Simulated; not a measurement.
The calculation used an electronic-structure code, DFT PBE, scalar-relativistic, plane waves, PAW. All cells share a 420 eV cutoff and Γ-centred k meshes spaced at most about 0.3 Å⁻¹ (about 0.25 or finer for metals, 2π included). No spin polarisation.

These are static total energies at zero pressure.

Two relaxed structures of YZnC₄N₄:

1.

```
Y Zn C N
1.0
     6.40669    0.00000    0.00000
     0.00000    6.40669    0.00000
     0.00000    0.00000    6.40669
Y Zn C N
1 1 4 4
Direct
  0.00000 0.00000 0.00000
  0.50000 0.50000 0.50000
  0.21755 0.21755 0.21755
  0.21755 0.78245 0.78245
  0.78245 0.21755 0.78245
  0.78245 0.78245 0.21755
  0.32315 0.32315 0.32315
  0.32315 0.67685 0.67685
  0.67685 0.32315 0.67685
  0.67685 0.67685 0.32315
```

2.

```
Y Zn C N
1.0
     3.50333   -3.85393    0.00000
     3.50333    3.85393    0.00000
     0.00000    0.00000    8.26851
Y Zn C N
1 1 4 4
Direct
  0.00000 0.00000 0.00000
  0.50000 0.50000 0.50000
  0.21956 0.78045 0.78480
  0.78045 0.21956 0.21521
  0.21956 0.78045 0.21521
  0.78045 0.21956 0.78480
  0.31687 0.68313 0.67592
  0.68313 0.31687 0.32408
  0.31687 0.68313 0.32408
  0.68313 0.31687 0.67592
```

**Question.** Which is lower in energy, and by how much?

**Answer.** Cell 1 is lower, by 129 meV/atom. Cell 1 has space group P-43m (No. 215), 26.3 Å³/atom and no gap on its mesh; cell 2 has space group Cmmm (No. 65), 22.3 Å³/atom and no gap. Even the lower one lies +0.19 eV/atom against the reference forms of the elements (uncorrected), so neither is stable at this level. In cell 1, Y has 4 C at 2.41 Å; Zn has 4 N at 1.96 Å; C is surrounded by 1 N at 1.17 Å and 1 Y at 2.41 Å; N is surrounded by 1 C at 1.17 Å and 1 Zn at 1.96 Å. In cell 2, Y has 4 C at 2.46 Å; around Zn lie 4 N at 2.03 Å; C is surrounded by 1 N at 1.17 Å and 1 Y at 2.46 Å; N has 1 C at 1.17 Å and 1 Zn at 2.03 Å. Both come from invented guesses.

Weakly bound directions are ill-defined at this level, which has no dispersion term (Cmmm), and this can change margins and order among such cells. Cells relaxed within their symmetry can be saddle points.
